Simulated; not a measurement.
**FeCo3 (Cmmm) at 2 levels of theory**

One geometry, relaxed with PBE; plane waves with PAW potentials, scalar-relativistic. Collinear spin; the first row ends at 7.4 μB a primitive cell. Gaps are the least over mesh and band path; pressure is positive in compression.

```
Fe Co
1.0
     2.50535   -3.53848    0.00000
     2.50535    3.53848    0.00000
     0.00000    0.00000    2.51098
Fe Co
1 3
Direct
  0.00000 0.00000 0.00000
  0.00000 0.50000 0.50000
  0.50000 0.00000 0.50000
  0.50000 0.50000 0.00000
```

```csv
level,cutoff (eV),k mesh,gap (eV),pressure (GPa),largest moment (μB)
PBE,420,12×12×18,0,0.0,2.55
```

Q: What comes out on the same cell with PBEsol?

A:
| level | cutoff (eV) | k mesh | gap (eV) | pressure (GPa) | largest moment (μB) |
| --- | --- | --- | --- | --- | --- |
| PBEsol | 420 | 12×12×18 | 0 | -9.8 | 2.53 |

It was reached by relaxing an invented guess, and it needn't be the stable form of this composition.

Timing: 3 of the runs behind this (inputs of 4 atoms) took 1.9 to 6 min of wall time each, on 4 threads of AMD EPYC (Zen 3). The hosts were shared with other jobs. The program was a development build.
